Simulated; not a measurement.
Structure optimisation: scandium, omega (AlB2-type)

Method: DFT, revPBE, plane waves (420 eV) with PAW, scalar-relativistic. The PAW files were generated under PBE, with cores re-solved for the functional.

k-point mesh 7×7×10, Fermi-Dirac smearing 0.1 eV, no spin polarisation. Cell and atoms relax.

Starting structure:

```cif
data_structure
_symmetry_space_group_name_H-M 'P 1'
_symmetry_Int_Tables_number 1
_cell_length_a 5.2084
_cell_length_b 5.2084
_cell_length_c 3.1927
_cell_angle_alpha 90.000
_cell_angle_beta 90.000
_cell_angle_gamma 120.000
_cell_volume 75.01
loop_
_atom_site_label
_atom_site_type_symbol
_atom_site_fract_x
_atom_site_fract_y
_atom_site_fract_z
_atom_site_occupancy
Sc1 Sc 0.00000 0.00000 0.00000 1
Sc2 Sc 0.33333 0.66667 0.50000 1
Sc3 Sc 0.66667 0.33333 0.50000 1
```

Problem. What cell does the relaxation end in?

Solution. P6/mmm with a = 5.195 Å, c = 3.245 Å (c/a = 0.625); 25.29 Å³ per atom against 25.00 at the start (1.1 %).

Problem. How much energy does the relaxation gain?

Solution. 2.1 meV per atom.

Time and hardware: the revPBE relaxation behind this (3 atoms in its input) took 10 s (wall time) on 2 threads (processor not recorded). The program was a development build.
